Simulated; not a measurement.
CaCrO₄: ⁵³Cr NMR of the central transition

Cell: an entry of the Crystallography Open Database (COD) whose atoms were relaxed with PBE, the cell held.

Space group I4_1/amd:1 (No. 141); a = 7.2500, c = 6.3400 Å.

```
site  Wyckoff  site symmetry       x       y       z
  Ca       4a           -4m2  0.0000  0.0000  0.0000
  Cr       4b           -4m2  0.0000  0.0000  0.5000
   O      16h            .m.  0.0000  0.1806  0.3410
```

One atom of each set is listed; the run and its k-mesh use a cell of 12 atoms with edges of 6.03, 6.03, 6.03 Å.

Level of theory: DFT, r2SCAN, plane waves and PAW, scalar-relativistic, 500 eV cutoff, Γ-centred 4×4×4 k-points, Fermi–Dirac smearing 0.02 eV.

⁵³Cr has I = 3/2 and Q = -150.0 mb (Pyykkö 2018); at 18.8 T its Larmor frequency is ν₀ = 45.3 MHz. Only the quadrupole interaction is simulated: positions count from each site's isotropic chemical shift, and shift anisotropy, dipolar and J coupling are left out.

(1) Simulate the second-order pattern (static powder, Gaussian broadening 2 kHz) of site Cr (4 O at 1.65 Å).

## Answers

(1) The calculation gives C_Q = 5.21 MHz and η = 0.00, so ν_Q = 2.61 MHz and the centre of gravity lies at -331 ppm (-15.0 kHz).

```json
{"offset (kHz)": "-55.07", "height": "0"}
{"offset (kHz)": "-52.81", "height": "1"}
{"offset (kHz)": "-50.54", "height": "66"}
{"offset (kHz)": "-48.28", "height": "100"}
{"offset (kHz)": "-46.01", "height": "61"}
{"offset (kHz)": "-43.75", "height": "48"}
{"offset (kHz)": "-41.49", "height": "41"}
{"offset (kHz)": "-39.22", "height": "37"}
{"offset (kHz)": "-36.96", "height": "34"}
{"offset (kHz)": "-34.70", "height": "32"}
{"offset (kHz)": "-32.43", "height": "30"}
{"offset (kHz)": "-30.17", "height": "29"}
{"offset (kHz)": "-27.91", "height": "28"}
{"offset (kHz)": "-25.64", "height": "26"}
{"offset (kHz)": "-23.38", "height": "26"}
{"offset (kHz)": "-21.11", "height": "25"}
{"offset (kHz)": "-18.85", "height": "25"}
{"offset (kHz)": "-16.59", "height": "24"}
{"offset (kHz)": "-14.32", "height": "24"}
{"offset (kHz)": "-12.06", "height": "24"}
{"offset (kHz)": "-9.80", "height": "24"}
{"offset (kHz)": "-7.53", "height": "24"}
{"offset (kHz)": "-5.27", "height": "23"}
{"offset (kHz)": "-3.01", "height": "24"}
{"offset (kHz)": "-0.74", "height": "23"}
{"offset (kHz)": "1.52", "height": "18"}
{"offset (kHz)": "3.79", "height": "19"}
{"offset (kHz)": "6.05", "height": "19"}
{"offset (kHz)": "8.31", "height": "20"}
{"offset (kHz)": "10.58", "height": "21"}
{"offset (kHz)": "12.84", "height": "23"}
{"offset (kHz)": "15.10", "height": "24"}
{"offset (kHz)": "17.37", "height": "26"}
{"offset (kHz)": "19.63", "height": "29"}
{"offset (kHz)": "21.89", "height": "34"}
{"offset (kHz)": "24.16", "height": "43"}
{"offset (kHz)": "26.42", "height": "71"}
{"offset (kHz)": "28.69", "height": "47"}
{"offset (kHz)": "30.95", "height": "1"}
{"offset (kHz)": "33.21", "height": "0"}
```

An axis of threefold or higher order runs through Cr, so V_zz lies along it and η is zero.

The largest force is 0.5 eV/Å, so the atoms aren't at the calculated equilibrium and relaxing them would move these values. The database entry as given showed forces above 3 eV/Å or a pressure above 30 GPa, though relaxing it moves no atom far.

Timing: the run behind this (12 atoms in its input) took 24 s on one thread of Arm Neoverse V2. Command: `dft run input.yaml --threads 1 --pin off --max-ram 2560MiB --backend cpu --events-out ev --progress --plain --runs-dir out`. The host was shared, and the program was a development build.
